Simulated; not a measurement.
Method: DFT PBE, scalar-relativistic, plane waves, PAW. Settings: cutoff 420 eV, Γ-centred meshes spaced at most about 0.3 Å⁻¹, and about 0.25 Å⁻¹ or finer for metals (2π included), Gaussian smearing. Spin is collinear in cells that carry moments; the others ran without spin or lost their moments.

Temperature and zero-point effects are left out.

Question: Order these relaxed structures of MgVSe3 by energy, lowest first, with the energy over the lowest of them.
A.
(parallel moments up to 1.2 μB)
```
CELL_PARAMETERS angstrom
3.28110 1.89435 5.73267
-3.28110 1.89435 5.73267
0.00000 -3.78869 5.73267
ATOMIC_POSITIONS crystal
Mg 0.20583 0.20583 0.20583
Mg 0.70583 0.70583 0.70583
V 0.02371 0.02371 0.02371
V 0.52371 0.52371 0.52371
Se 0.63445 0.90240 0.26470
Se 0.26470 0.63445 0.90240
Se 0.90240 0.26470 0.63445
Se 0.13445 0.76470 0.40240
Se 0.40240 0.13445 0.76470
Se 0.76470 0.40240 0.13445
```

B.
(parallel moments up to 1.3 μB)
```
CELL_PARAMETERS angstrom
1.75998 -6.12410 0.00000
1.75998 6.12410 0.00000
0.00000 0.00000 9.43472
ATOMIC_POSITIONS crystal
Mg 0.25150 0.74850 0.25000
Mg 0.74850 0.25150 0.75000
V 0.00000 0.00000 0.50000
V 0.00000 0.00000 0.00000
Se 0.08371 0.91629 0.75000
Se 0.91629 0.08371 0.25000
Se 0.63629 0.36371 0.06527
Se 0.63629 0.36371 0.43473
Se 0.36371 0.63629 0.56527
Se 0.36371 0.63629 0.93473
```

C.
(no moments)
```
CELL_PARAMETERS angstrom
3.22204 1.86024 5.98952
-3.22204 1.86024 5.98952
0.00000 -3.72049 5.98952
ATOMIC_POSITIONS crystal
Mg 0.34599 0.34599 0.34599
Mg 0.65401 0.65401 0.65401
V 0.17180 0.17180 0.17180
V 0.82820 0.82820 0.82820
Se 0.77765 0.42116 0.06644
Se 0.42116 0.06644 0.77765
Se 0.06644 0.77765 0.42116
Se 0.22235 0.57884 0.93356
Se 0.57884 0.93356 0.22235
Se 0.93356 0.22235 0.57884
```

Answer: A (0 meV/atom), C (35 meV/atom), B (53 meV/atom). Forms: A R3c; C R-3; B Cmcm. Counting Se atoms around Mg and V (those within 1.25 times the shortest such distance or 1.15 times the sum of covalent radii, 1.27 where that leaves under three; a plus sign parts nearer from farther groups): A has Mg 6, V 6; C has Mg 6, V 6; B has Mg 6+2, V 6. All come from invented guesses. The lowest form computed is the arrangement of C with parallel moments up to 1.2 μB (R-3), 42 meV/atom below it.

For metals, differences of a few meV/atom aren't resolved. No Hubbard U is applied to the 3d shell of V. The magnetic state reached may not be the lowest. Cells relaxed within their symmetry can be saddle points. Some candidate types were left out of the draw beforehand, so a known form may be missing.
